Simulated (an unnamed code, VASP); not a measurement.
# Fe: VASP beside the unnamed code

The input POSCAR:

```
Fe
1.0
    0.0000000000      1.7287231118      1.7287231118
    1.7287231118      0.0000000000      1.7287231118
    1.7287231118      1.7287231118      0.0000000000
Fe
1
Direct
    0.0000000000      0.0000000000      0.0000000000
```

INCAR.step1

```
SYSTEM = Fe
  ALGO = Normal
  EDIFF = 1E-4
  ENCUT = 520
  GGA = PE
  ISMEAR = -1
  LASPH = .True.
  LCHARG = .False.
  LREAL = .False.
  LWAVE = .True.
  NBANDS = 10
  NELM = 60
  PREC = Accurate
  SIGMA = 0.1
```

File INCAR.step2:

```
SYSTEM = Fe
  ALGO = Normal
  EDIFF = 1E-7
  ENCUT = 520
  ISIF = 2
  ISMEAR = -1
  ISTART = 1
  LASPH = .True.
  LCHARG = .True.
  LELF = .True.
  LMIXTAU = .True.
  LREAL = .False.
  LVHAR = .True.
  LWAVE = .False.
  METAGGA = R2SCAN
  NBANDS = 10
  NELM = 60
  PREC = Accurate
  SIGMA = 0.1
```

File KPOINTS:

```
k-points
0
Gamma
  18 18 18
  0 0 0
```

Input for the unnamed code:

```yaml
crystal:
  lattice:
    - [0.0, 1.7287231118, 1.7287231118]
    - [1.7287231118, 0.0, 1.7287231118]
    - [1.7287231118, 1.7287231118, 0.0]
  atoms:
    - { symbol: Fe, position: [0.0, 0.0, 0.0] }
hamiltonian:
  xc: r2scan
  pseudopotentials:
    kind: paw
    paw:
      Fe: "pseudopotentials/Fe.paw"
basis:
  ecutwfc: 500
  fft_grid_basis: typed
kpoints:
  mp_grid: { grid: [18, 18, 18], shift: [0, 0, 0] }
magnetization:
  spin_polarized: false
scf:
  occupations: { method: fermi_dirac, width: 0.1 }
  lower_state_search: "off"
output:
  stress: true
```

Alike in both runs: task single point; functional r2SCAN; k mesh 18 × 18 × 18; occupations fermi-dirac, width 0.1 eV; no spin polarisation.

|  | VASP | unnamed code |
| --- | --- | --- |
| version | VASP 6.6.1 | unnamed code |
| potentials or method | VASP PAW PBE potentials, release 64 (Fe) | plane waves (500 eV) with PAW, scalar-relativistic |
| plane-wave cutoff (eV) | 520 | 500 |
| valence electrons in the cell | 8 | 16 |

The unnamed code gave:

| Item | Value |
| --- | --- |
| pressure (GPa) | -11.3 |

Problem. Estimate VASP's values.

Solution. Pressure (GPa): -10.7.

The two sets of potentials don't hold the same shells in valence.

Caveats: the PAW data sets were made with another functional, which shifts forces and pressure a little (VASP); the run has no spin polarisation. Spin polarisation is off, so any magnetic state and its effect on volume and gap are missing.

Run times:

|  | VASP | unnamed code |
| --- | --- | --- |
| wall time | not given | 8.5 s |
| run on | 1 core | 1 thread |
| processor | Intel Xeon Platinum 8488C (Sapphire Rapids) | Intel Xeon Platinum 8259CL (Skylake/Cascade Lake) |
| launch command | `mpirun -np 1 vasp_std > vasp.out` | `dft run input.yaml --threads 1 --pin off --max-ram 3584MiB --backend cpu --events-out ev --progress --plain --runs-dir out` |

Each run was timed once on a host shared with other jobs, which can slow it. A time includes anything else that the run computed. The unnamed code was a development build.
